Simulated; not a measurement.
Input

```yaml
crystal:
  lattice:
    - [-3.6624671813, 3.6624818853, 1.5226248724]
    - [3.6624818853, -3.6624671813, 1.5226248724]
    - [2.0132353664, 2.0132353664, -1.5225979419]
  atoms:
    - { symbol: Sc, position: [5.6904e-06, 0.9999943096, 1.0] }
    - { symbol: Sc, position: [0.7499943096, 0.2500056904, 0.5] }
hamiltonian:
  xc: lda
  pseudopotentials:
    kind: paw
    paw:
      Sc: "pseudopotentials/Sc.paw"
basis:
  ecutwfc: 420
  fft_grid_basis: typed
kpoints:
  mp_grid: { grid: [14, 14, 12], shift: [0, 0, 0] }
magnetization:
  spin_polarized: false
scf:
  occupations: { method: fermi_dirac, width: 0.1 }
  lower_state_search: "off"
output:
  stress: true
  write_density: true
  write_potential: true
  elf: true
  volumetric_format: npy
```

and its output:

```
Warning: 4 symmetry operations that the atoms keep within the bar at which the run's group was sought (crystal.symmetry.tolerance 1.0e-5, or twice it) were not taken beside the 4 unitary ones that the detection took (of a slab, those that keep its plane). If the more symmetric cell is meant, write the vectors of crystal.lattice to more decimals, or, with the positions in fractional coordinates, give it by lengths and angles (which lays the cell in the standard orientation, to which the deck's other Cartesian keys then refer), with the lengths that are meant to be equal typed equal, the angles likewise, and each angle that the symmetry fixes typed at its exact value (of a frozen-density pass: in the run whose state it reads). The detection then takes those 4 too, where the atoms keep them as a group. The lattice (crystal.lattice as typed, or as saved on a frozen-density pass laid at its state's geometry) misses each of them by more than the tolerance, the farthest off changing a squared length by the fraction 3.3e-5. The run does not impose them: its cell is that one, or, where this deck is also told that its lattice was moved onto its group, that cell laid onto the operations that were taken. If the cell is strained on purpose, what lies past the tolerance is rightly left out.
Warning: the record states the generating functional pbe (its physics header spells it `PBE`), which answers neither for hamiltonian.xc's functional nor for the lda family's — results may be inconsistent (PPs are generated against a specific XC)
Engine: dft, aarch64-unknown-linux-gnu
Pseudopotentials: kind: paw
Pseudopotential: Sc, paw, valence charge 11, recommended cutoff 420 eV (normal) 
Functional definition: SPW92
  exchange = slater_x
  correlation = pw_c
Crystal: 2 atoms, lattice volume = 44.908 Å³
Basis set: ecut = 420 eV, 865 PW (Γ)
Bands: 15, of which v1, the nominal top of the filled ones, is band 11 counted from 1 (10 counted from 0)
Symmetry: 4 space group operations
Space group: C2/c (ITA 15), of the structure as read, at distance tolerance 3.6e-5 Å
k-points: 639 of 2352
Non-local potential: Sc, projectors of the file, l = 0: 3, l = 1: 2, l = 2: 3, l = 3: 1
PAW form: soft (Blöchl's): semilocal exchange-correlation on the pseudo side does not see the compensation charge
PAW frozen core: Sc, regenerated for the run's functional, and the local potential with it (the file was generated under x = pbe(κ = 0.804, μ = 0.2195149727645171), c = pbe(β = 0.06672455060314922))
PAW one-centre angular grid: Sc, 590 points (default); XC on 64 Gauss nodes
Initial density: superposition of atomic densities (neutral atoms: chi_scale 0, normalization atom), corrected by the library's trained network
Initial wavefunctions: pseudopotential atomic-orbital guess
Functional: x = slater, c = lda
SCF iter   1: F=—  HF=-4177.874516 eV  |F-HF|=—  |Δ(HF+E_count)|=         —  Δρ=4.72e-3  dr2=5.23e-3  ethr=1.77e-3  ⟨swp⟩=3.1  Hψ=41057  notcnv=0
SCF iter   2: F=—  HF=-4177.874101 eV  |F-HF|=—  |Δ(HF+E_count)|=   4.16e-4  Δρ=2.81e-3  dr2=2.19e-3  ethr=2.38e-5  ⟨swp⟩=1.0  Hψ=14697  notcnv=0
SCF iter   3: F=—  HF=-4177.874183 eV  |F-HF|=—  |Δ(HF+E_count)|=   8.19e-5  Δρ=4.05e-4  dr2=7.68e-5  ethr=9.96e-6  ⟨swp⟩=1.0  Hψ=9585  notcnv=0
SCF iter   4: F=—  HF=-4177.874171 eV  |F-HF|=—  |Δ(HF+E_count)|=   1.11e-5  Δρ=8.06e-5  dr2=1.27e-6  ethr=3.49e-7  ⟨swp⟩=1.8  Hψ=10746  notcnv=0
iter 5 did not close the SCF: its close was put off for the readings that it lacked (scf_convergence_deferred on its scf_iter line)
SCF iter   5: F=-4177.874172 eV  HF=-4177.874172 eV  |F-HF|=2.28e-9  |Δ(HF+E_count)|=   2.76e-7  Δρ=9.77e-6  dr2=3.43e-8  ethr=5.78e-9  ⟨swp⟩=2.0  Hψ=11384  notcnv=0
SCF iter   6: F=-4177.874172 eV  HF=-4177.874172 eV  |F-HF|=2.77e-10  |Δ(HF+E_count)|=   1.82e-9  Δρ=2.76e-6  dr2=3.16e-9  ethr=1.56e-10  ⟨swp⟩=3.9  Hψ=46536  notcnv=0
SCF 1 converged in 6 iterations: F = -4177.874172 eV  dr2 = 3.16e-9
SCF converged after 6 iterations
Free energy (F): -4177.874172 eV
Harris-Foulkes:  -4177.874172 eV  (|F-HF|=2.77e-10)
Internal energy: -4177.749708 eV  (E = F + TS)
E sigma→0 (E₀):  -4177.811940 eV
Entropy (-TS):   -0.124464 eV (-62.232 meV/atom)
Fermi energy:    10.159949 eV
--- Per-component energies (eV) ---
  E_band       = -310.968069
  E_kinetic    = 523.217668
  E_local      = -1619.267985  (includes V_loc(G=0)·N_el)
  E_nonlocal   = 175.354576
  E_hartree    = 551.173211
  E_xc         = -206.426891
  E_vxc        = -257.353082  (∫ρ·V_xc dr)
  E_paw        = -1820.627787  (= ΣΔE_a)
  E_vpaw       = -235.266047  (= ΣTr[D̂ρ^β])
  E_aug_tail   = 0.000020  (compensation charges beyond the density's cutoff)
  E_ewald      = -1781.782365
  E_core_change = 0.609846  (= ΣΔE_core)
  E_smearing   = -0.124464  (= −TS)
  E_closure    = -0.000000  (closes the sum)
  Σ components = -4177.874172   (vs F -4177.874172, Δ=0.00e0)
--- Stress (GPa, compression-positive) ---
        0.002782      -0.002380       0.001464
       -0.002380       0.002782       0.001464
        0.001464       0.001464       0.017090
  P = ⅓ Tr σ = 0.0076 GPa (0.076 kbar)
--- Band table (eV; the first three rows and the last of 639) ---
  k-point 0: bands = ["-38.6153", "-38.5139", "-17.8295", "-17.3254", "-17.2385", "-17.2354", "-17.2213", "-17.2116", "4.8553", "8.2814", "10.6484", "11.2328", "11.3048", "12.2442", "12.3194"]
  k-point 1: bands = ["-38.6104", "-38.5124", "-17.8166", "-17.3486", "-17.2553", "-17.2395", "-17.2394", "-17.2160", "5.0136", "8.4291", "10.5292", "11.1601", "11.1765", "12.1108", "12.3341"]
  k-point 2: bands = ["-38.5965", "-38.5086", "-17.7792", "-17.4115", "-17.3152", "-17.2878", "-17.2503", "-17.2172", "5.4716", "8.8398", "10.2682", "10.7938", "10.9813", "11.7547", "12.4742"]
  k-point 638: bands = ["-38.5160", "-38.5160", "-17.7673", "-17.7673", "-17.3440", "-17.3440", "-17.3053", "-17.3053", "8.2959", "8.2959", "10.1952", "10.1952", "11.0463", "11.0463", "13.1085"]
```

The run behind this (2 atoms in its input) took 16 s (wall time) on 2 threads (processor not recorded). The program was a development build.
